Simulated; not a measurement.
Input

```yaml
crystal:
  lattice:
    - [-1.9137783729, 1.9137783729, 1.9137783729]
    - [1.9137783729, -1.9137783729, 1.9137783729]
    - [1.9137783729, 1.9137783729, -1.9137783729]
  atoms:
    - { symbol: Tl, position: [0.0, 0.0, 0.0] }
hamiltonian:
  xc: rpbe
  pseudopotentials:
    kind: paw
    paw:
      Tl: "pseudopotentials/Tl.paw"
basis:
  ecutwfc: 420
  fft_grid_basis: typed
kpoints:
  mp_grid: { grid: [12, 12, 12], shift: [0, 0, 0] }
magnetization:
  spin_polarized: false
scf:
  occupations: { method: fermi_dirac, width: 0.1 }
relax:
  max_steps: 60
  f_tol: 0.01
  cell: {}
```

and its output:

```
Engine: dft, aarch64-unknown-linux-gnu
Pseudopotentials: kind: paw
Pseudopotential: Tl, paw, valence charge 13, recommended cutoff 420 eV (normal) 
Functional definition: RPBE
  parameter kappa = 0.804
  parameter beta = 0.06672455060314922
  exchange = rpbe_x(kappa = kappa, mu = beta*pi^2/3)
  correlation = pbe_c(beta = beta)
Crystal: 1 atoms, lattice volume = 28.037 Å³
Basis set: ecut = 420 eV, 555 PW (Γ), exchange–correlation on 48×48×48 points (8 copies of the dense FFT grid, shifted against one another)
Bands: 11, of which v1, the nominal top of the filled ones, is band 7 counted from 1 (6 counted from 0)
Symmetry: 48 space group operations
Space group: Im-3m (ITA 229), of the structure as read, at distance tolerance 3.0e-5 Å
k-points: 72 of 1728
Non-local potential: Tl, projectors of the file, l = 0: 2, l = 1: 2, l = 2: 2, l = 3: 1
PAW form: soft (Blöchl's): semilocal exchange-correlation on the pseudo side does not see the compensation charge
PAW frozen core: Tl, regenerated for the run's functional, and the local potential with it (the file was generated under x = pbe(κ = 0.804, μ = 0.2195149727645171), c = pbe(β = 0.06672455060314922))
PAW one-centre angular grid: Tl, 590 points (default); XC on 64 Gauss nodes
Initial density: superposition of atomic densities (neutral atoms: chi_scale 0, normalization atom), corrected by the library's trained network
Initial wavefunctions: pseudopotential atomic-orbital guess
Functional: x = rpbe, c = pbe(β = 0.06672455060314922)
SCF iter   1: F=—  HF=-11459.026860 eV  |F-HF|=—  |Δ(HF+E_count)|=         —  Δρ=1.99e-3  dr2=1.02e-3  ethr=1.77e-3  ⟨swp⟩=5.4  Hψ=5005  notcnv=0
SCF iter   2: F=—  HF=-11459.026068 eV  |F-HF|=—  |Δ(HF+E_count)|=   7.92e-4  Δρ=9.15e-4  dr2=1.93e-4  ethr=7.87e-6  ⟨swp⟩=2.5  Hψ=1801  notcnv=0
SCF iter   3: F=—  HF=-11459.026015 eV  |F-HF|=—  |Δ(HF+E_count)|=   5.33e-5  Δρ=1.05e-4  dr2=1.96e-6  ethr=1.49e-6  ⟨swp⟩=2.0  Hψ=1178  notcnv=0
SCF iter   4: F=—  HF=-11459.026016 eV  |F-HF|=—  |Δ(HF+E_count)|=   1.79e-6  Δρ=4.30e-5  dr2=2.57e-7  ethr=1.51e-8  ⟨swp⟩=2.8  Hψ=1259  notcnv=0
iter 5 did not close the SCF: its close was put off for the readings that it lacked (scf_convergence_deferred on its scf_iter line)
SCF iter   5: F=-11459.026017 eV  HF=-11459.026017 eV  |F-HF|=1.88e-8  |Δ(HF+E_count)|=   5.07e-7  Δρ=9.32e-6  dr2=1.61e-8  ethr=1.98e-9  ⟨swp⟩=2.5  Hψ=1075  notcnv=0
SCF iter   6: F=-11459.026017 eV  HF=-11459.026017 eV  |F-HF|=2.31e-10  |Δ(HF+E_count)|=   2.12e-8  Δρ=9.49e-7  dr2=1.27e-10  ethr=1.24e-10  ⟨swp⟩=1.8  Hψ=2433  notcnv=0
SCF 1 converged in 6 iterations: F = -11459.026017 eV  dr2 = 1.27e-10
...
SCF 4 converged in 4 iterations: F = -11459.113970 eV  dr2 = 1.80e-8
relax step   4: F+E_penalty+E_count = -11459.11396974 eV  Δ(F+E_penalty+E_count) = -6.199e-4 eV  max|allowed force component| = 0.000e0 eV/Å  Δτ_max = 0.0000 Å  P = +0.002 GPa  Ω = 33.823 Å³  energy of the carried Pulay correction = -1.524e-3 eV  (4 SCF iters, dr2 threshold 1.00e-7 eV, accepted)
Initial wavefunctions: pseudopotential atomic-orbital guess (no wavefunctions were taken with the density)
iter 1 solved again at ethr=2.43e-7 eV; its pass at ethr=3.10e-3 eV (dr2=3.16e-5 eV) is discarded
SCF iter   1: F=—  HF=-11459.114919 eV  |F-HF|=—  |Δ(HF+E_count)|=         —  Δρ=2.20e-4  dr2=3.09e-6  ethr=2.43e-7  ⟨swp⟩=3.1  Hψ=7154  notcnv=0
SCF iter   2: F=—  HF=-11459.114946 eV  |F-HF|=—  |Δ(HF+E_count)|=   2.72e-5  Δρ=1.11e-4  dr2=5.86e-7  ethr=2.38e-8  ⟨swp⟩=2.0  Hψ=1215  notcnv=0
SCF iter   3: F=—  HF=-11459.114956 eV  |F-HF|=—  |Δ(HF+E_count)|=   9.58e-6  Δρ=2.15e-5  dr2=4.11e-8  ethr=4.51e-9  ⟨swp⟩=2.0  Hψ=1259  notcnv=0
SCF iter   4: F=—  HF=-11459.114956 eV  |F-HF|=—  |Δ(HF+E_count)|=   2.79e-7  Δρ=1.47e-6  dr2=1.10e-9  ethr=3.16e-10  ⟨swp⟩=2.3  Hψ=1237  notcnv=0
SCF iter   5: F=—  HF=-11459.114956 eV  |F-HF|=—  |Δ(HF+E_count)|=   1.10e-9  Δρ=6.80e-7  dr2=1.34e-10  ethr=8.48e-12  ⟨swp⟩=2.3  Hψ=1232  notcnv=0
SCF iter   6: F=-11459.114956 eV  HF=-11459.114956 eV  |F-HF|=7.28e-12  |Δ(HF+E_count)|=  1.02e-10  Δρ=1.17e-7  dr2=4.39e-12  ethr=1.00e-12  ⟨swp⟩=3.3  Hψ=3325  notcnv=0
SCF 5 converged in 6 iterations: F = -11459.114956 eV  dr2 = 4.39e-12
relax step   5: F+E_penalty+E_count = -11459.11495608 eV  Δ(F+E_penalty+E_count) = -9.863e-4 eV  max|allowed force component| = 0.000e0 eV/Å  Δτ_max = 0.0000 Å  P = -0.024 GPa  Ω = 33.823 Å³  stress off target by 2.35e-2 GPa  SCF on the basis re-selected at this cell (its energy is not comparable with the rows above)  (6 SCF iters)
basis re-selected at this cell: Δ(F+E_penalty+E_count) = -9.863e-4 eV, ΔP = -0.025 GPa vs the last step (what re-selecting the basis moved, of the pressure what is left beyond the Pulay correction that the steps carried, after the strain that the cell walked since its last selection, with what the two solves' SCF thresholds leave and, on support functions, any second-order correction that the steps lacked; it is no measure of the basis error at this ecutwfc). This SCF's stress stands 2.35e-2 GPa from its target on what of the cell is left free (relax.cell.stress_tol is 5.00e-2 GPa) and its largest allowed force component is 0.00e0 eV/Å (relax.f_tol is 1.00e-2 eV/Å): within both
SCF converged after 6 iterations
Free energy (F): -11459.114956 eV
Harris-Foulkes:  -11459.114956 eV  (|F-HF|=7.28e-12)
Internal energy: -11459.092580 eV  (E = F + TS)
E sigma→0 (E₀):  -11459.103768 eV
Entropy (-TS):   -0.022376 eV (-22.376 meV/atom)
Fermi energy:    8.369661 eV
--- Per-component energies (eV) ---
  E_band       = -17.521090
  E_kinetic    = 332.768750
  E_local      = -971.499142  (includes V_loc(G=0)·N_el)
  E_nonlocal   = 316.803762
  E_hartree    = 358.861439
  E_xc         = -230.755099
  E_vxc        = -141.204153  (∫ρ·V_xc dr)
  E_paw        = -10178.598693  (= ΣΔE_a)
  E_vpaw       = -272.113150  (= ΣTr[D̂ρ^β])
  E_aug_tail   = 0.000034  (compensation charges beyond the density's cutoff)
  E_ewald      = -1086.772648
  E_core_change = 0.099018  (= ΣΔE_core)
  E_smearing   = -0.022376  (= −TS)
  E_closure    = -0.000000  (closes the sum)
  Σ components = -11459.114956   (vs F -11459.114956, Δ=0.00e0)
--- Forces (eV/Å), atoms counted from 1 ---
  atom   1  Tl     0.00000000    -0.00000000     0.00000000
  max |Σ_I F_I| component: 1.05e-31 eV/Å
--- Stress (GPa, compression-positive) ---
       -0.023549       0.000000      -0.000000
        0.000000      -0.023549       0.000000
       -0.000000       0.000000      -0.023549
  P = ⅓ Tr σ = -0.0235 GPa (-0.235 kbar)
--- Relaxed structure (4 steps of the walk, 4 accepted, 1 SCFs on fresh bases) ---
  F+E_penalty+E_count = -11459.11495608 eV   max|allowed force component| = 0.000e0 eV/Å   (the final SCF, on the basis selected at the relaxed cell)
  cell:  # Å, volume = 33.8228 Å³
    - [-2.0372753431817756, 2.0372753431817756, 2.0372753431817756]
    - [2.0372753431817756, -2.0372753431817756, 2.0372753431817756]
    - [2.0372753431817756, 2.0372753431817756, -2.0372753431817756]
  atoms:
    - { symbol: Tl, position: [0.0, 0.0, 0.0] }
```

The RPBE relaxation behind this took 2.8 s of wall time on 2 threads (processor not recorded). The program was a development build.
